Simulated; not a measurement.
The system is TiAs.

```
Ti As
1.0
     1.82687   -2.42817    0.00000
     1.82687    2.42817    0.00000
     0.00000    0.00000    3.54223
Ti As
1 1
Direct
  0.00000 0.00000 0.00000
  0.50000 0.50000 0.50000
```

The cell was built by a generator and needn't be a form met in nature.

Program: an electronic-structure code. Alike in all runs: task projected density of states; potentials or basis built-in PAW; no spin polarisation; cell as given; k mesh 5 × 5 × 4; smearing fermi-dirac 0.05 eV; the mesh is coarse, so values aren't converged.

Order these runs on this cell by their pressure, lowest first.
A. level HSE06; cutoff (eV) 420
B. level PBEsol; cutoff (eV) 420
C. level r2SCAN; cutoff (eV) 500
D. level LDA; cutoff (eV) 420

D (-2.4 GPa), B (1.2 GPa), A (2.9 GPa), C (5.2 GPa).

Caveats: all runs use coarse meshes; the PAW data sets come from PBE, with cores solved anew for the run's functional, which leaves a small shift of forces and pressure; the density of states is complete only up to the lowest level of the last band computed; the thresholds are loose for stress (some runs).

Timing: 4 timed runs behind this (inputs of 2 atoms) took 2.3 to 27 s of wall time each, on 2 threads of AMD EPYC 7R43 (Zen 3). Launch command: `dft run input.yaml --threads 2 --pin off --max-ram 5632MiB --backend cpu --events-out ev --progress --plain --runs-dir out`. The hosts were shared, so the times are rough. The program was a development build.
